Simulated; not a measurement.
Cd₃Se₂ under compression: one row to predict

The structure comes from a generated guess, relaxed at this level; another structure or a mixture of phases may lie lower.

Theory: DFT PBE, scalar-relativistic, plane waves, PAW. Settings of the last relaxation (10-atom cell): 420 eV, 12×12×2 k points, Gaussian smearing of 0.01 eV, no spin polarisation.

```
CELL_PARAMETERS angstrom
4.07891 0.00000 0.00000
-2.03946 3.53244 0.00000
0.00000 0.00000 18.43314
ATOMIC_POSITIONS crystal
Cd 0.33333 0.66667 0.82352
Cd 0.66667 0.33333 0.32352
Cd 0.66667 0.33333 0.17648
Cd 0.33333 0.66667 0.67648
Cd 0.00000 0.00000 0.00000
Cd 0.00000 0.00000 0.50000
Se 0.66667 0.33333 0.91024
Se 0.33333 0.66667 0.41024
Se 0.66667 0.33333 0.58976
Se 0.33333 0.66667 0.08976
```

The cell was set to several volumes, with shape and atoms relaxed at each where symmetry leaves them free. Pressure is positive in compression, and energies count from the lowest row.

```csv
row,V (Å³/atom),P (GPa),ΔE (meV/atom),gap on mesh (eV)
1,23.372,7.48,66.2,0.32
2,24.169,?,?,?
3,24.966,3.13,14.7,0.21
4,25.763,1.43,3.5,0.15
5,26.559,0.00,0.0,0.10
6,27.356,-1.19,3.1,0.00
7,28.153,-2.20,11.6,0.00
8,29.215,-3.32,30.0,0.00
```

**Question.** Find B = −V·ΔP/ΔV from rows 4 and 6 and from rows 1 and 3, and from the two its slope B′ and its value B0 at zero pressure.

**Answer.** Rows 4 and 6 give −(25.763 + 27.356)/2 × (-1.19 − (1.43))/(27.356 − 25.763) = 43.7 GPa at a mean pressure of 0.12 GPa. Rows 1 and 3 give −(23.372 + 24.966)/2 × (3.13 − (7.48))/(24.966 − 23.372) = 66.0 GPa at a mean pressure of 5.30 GPa. So B′ = (66.0 − 43.7)/(5.30 − (0.12)) = 4.31 and B0 = 43.7 − 4.31 × (0.12) = 43.2 GPa. A third-order Birch–Murnaghan fit to all the energies gives B0 = 43.5 GPa and B′ = 4.6.

**Question.** Estimate the pressure and energy of row 2.

**Answer.** From row 5, V0 = 26.559 × (1 + (0.00)/43.2) = 26.559 Å³/atom. Murnaghan's form P = (B0/B′)·[(V0/V)^B′ − 1] gives (43.2/4.31) × [(26.559/24.169)^4.31 − 1] = 5.03 GPa; the computed pressure is 5.12 GPa, so the estimate is off by -0.09 GPa. The work of compression from row 3, with the mean of the two pressures, gives ΔE = 14.7 + (5.03 + 3.13)/2 × (24.966 − 24.169)/160.2 × 1000 = 35.0 meV/atom (1 eV/Å³ = 160.2 GPa); the computed value is 35.1 meV/atom. Its gap on the mesh is 0.26 eV.

Kohn–Sham gaps at this level usually fall short of measured ones. Small gaps are read on the mesh alone, and bands can cross between its points. All volumes keep the k mesh of the relaxed cell. A later test with randomly moved atoms came back to the same energy, though modes that don't fit the test's cell weren't probed.

Wall-clock times with 10 atoms in the input, where recorded: PBE cell relaxation (2 runs), 65 s to 4.5 min each; PBE fixed-volume relaxation (7 runs), 4.1 to 5.1 min each. They ran on one thread of Arm Neoverse V1. Launch command: `dft run input.yaml --threads 1 --pin off --max-ram 2560MiB --backend cpu --events-out ev --progress --plain --runs-dir out`. Each time covers all that its run computed. The hosts were shared with other jobs. The program was a development build.
